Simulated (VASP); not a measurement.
A run of VASP 6.6.1 is set up as follows.

File INCAR:

```
PREC = Normal
ENCUT = 520
EDIFF = 1E-5
ISMEAR = 0
SIGMA = 0.15
LREAL = Auto
LASPH = T
NELM = 80
ALGO = Fast
ISIF = 2
LWAVE = F
LCHARG = F
GGA = PE
```

The input KPOINTS:

```
regular mesh
0
Gamma
  3 3 4
```

File POSCAR:

```
GeSe2
1.0
    7.4352600000      0.0000000000      0.0000000000
    0.0000000000      7.4352600000      0.0000000000
    0.0000000000      0.0000000000      6.6783800000
Ge Se
4 8
Direct
    0.0000000000      0.0000000000      0.0000000000
    0.0000000000      0.5000000000      0.0000000000
    0.5000000000      0.0000000000      0.0000000000
    0.5000000000      0.5000000000      0.0000000000
    0.0000000000      0.2500000000      0.2298360000
    0.0000000000      0.7500000000      0.2298360000
    0.5000000000      0.2500000000      0.2298360000
    0.5000000000      0.7500000000      0.2298360000
    0.2500000000      0.0000000000      0.7701640000
    0.2500000000      0.5000000000      0.7701640000
    0.7500000000      0.0000000000      0.7701640000
    0.7500000000      0.5000000000      0.7701640000
```

Potentials or basis: VASP PAW PBE potentials, release 64 (Ge_d, Se).

Run with:

```bash
$ cat potpaw_PBE.64/Ge_d/POTCAR potpaw_PBE.64/Se/POTCAR > POTCAR
$ mpirun -np 1 vasp_std > vasp.out
```

(1) What does it give for the pressure?

(2) Predict the band gap on the k mesh.

Results:

(1) 0.0 GPa.

(2) 0.17 eV.

Caveat: an odd mesh through Γ misses points on the zone boundary, where band edges often lie; this functional lacks dispersion, which binds the layers, so the pressure and a relaxed spacing across them are unreliable.

Cost: the PBE single point behind this (12 atoms in its input) took 65 s on one MPI rank of Intel Xeon Platinum 8559C (Emerald Rapids). The host was shared, so the time is rough.
